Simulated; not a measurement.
The calculation used DFT PBE, scalar-relativistic, plane waves, PAW. Settings of the last relaxation (6-atom cell): 420 eV, 12×12×4 k points, Gaussian smearing of 0.10 eV, collinear spin.

The zero of energy is the elements' standard structures at the same level; no fitted shifts are applied.

Problem. Propose a candidate for a trigonal metal with formula VTe₄Mo, with a formation energy near −0.20 eV/atom, about 28 Å³ per atom and a net moment near 0.1 μB per atom, in a cell of 6 atoms.

Solution. VTe₄Mo, space group P-3m1 (No. 164). V has 6 Te at 2.70 Å; around Te on its first site lie 3 Mo at 2.76 Å; Te on its second site is surrounded by 3 V at 2.70 Å; Mo is surrounded by 6 Te at 2.76 Å.

Space group P-3m1 (No. 164). a = 3.558 Å, b = 3.558 Å, c = 15.297 Å, α = 90.00°, β = 90.00°, γ = 120.00°
| atom | site | symmetry | x | y | z |
| --- | --- | --- | --- | --- | --- |
| V | 1a | -3m. | 0.0000 | 0.0000 | 0.0000 |
| Te | 2d | 3m. | 0.6667 | 0.3333 | 0.3800 |
| Te | 2d | 3m. | 0.6667 | 0.3333 | 0.8857 |
| Mo | 1b | -3m. | 0.0000 | 0.0000 | 0.5000 |

* Volume per atom: 27.9 Å³
* Density: 6.5 g/cm³
* Formation energy: −0.20 eV/atom
* Gap on the 12×12×4 mesh of the 6-atom cell: 0 eV (a metal)
* Net moment per atom: 0.13 μB
* Moment by site: V 0.8 μB

The structure comes from a generated guess, relaxed at this level; another structure or a mixture of phases may lie lower. The answer needn't be unique; the calculation gave this one.

No dispersion correction is applied, so the spacing and binding between layers, chains or molecules are poorly described. Spin–orbit coupling, which can matter for Te, is left out. The reference form of Te is held partly by dispersion forces, which this level lacks. The magnetic state reached may not be the lowest. Symmetry constrained the relaxation, so the result can be a saddle point. Site moments count only spheres around the atoms; the net moment includes the space between them.

Wall times with 6 atoms in the input, where recorded: PBE single point, 5.1 s; PBE cell relaxation, 43 s. They ran on 4 threads of Intel Xeon Platinum 8488C (Sapphire Rapids). Launch command: `dft run input.yaml --threads 4 --pin off --max-ram 8192MiB --backend cpu --events-out ev --progress --plain --runs-dir out`. This isn't a like-for-like benchmark. The hosts were shared with other jobs. The program was a development build.
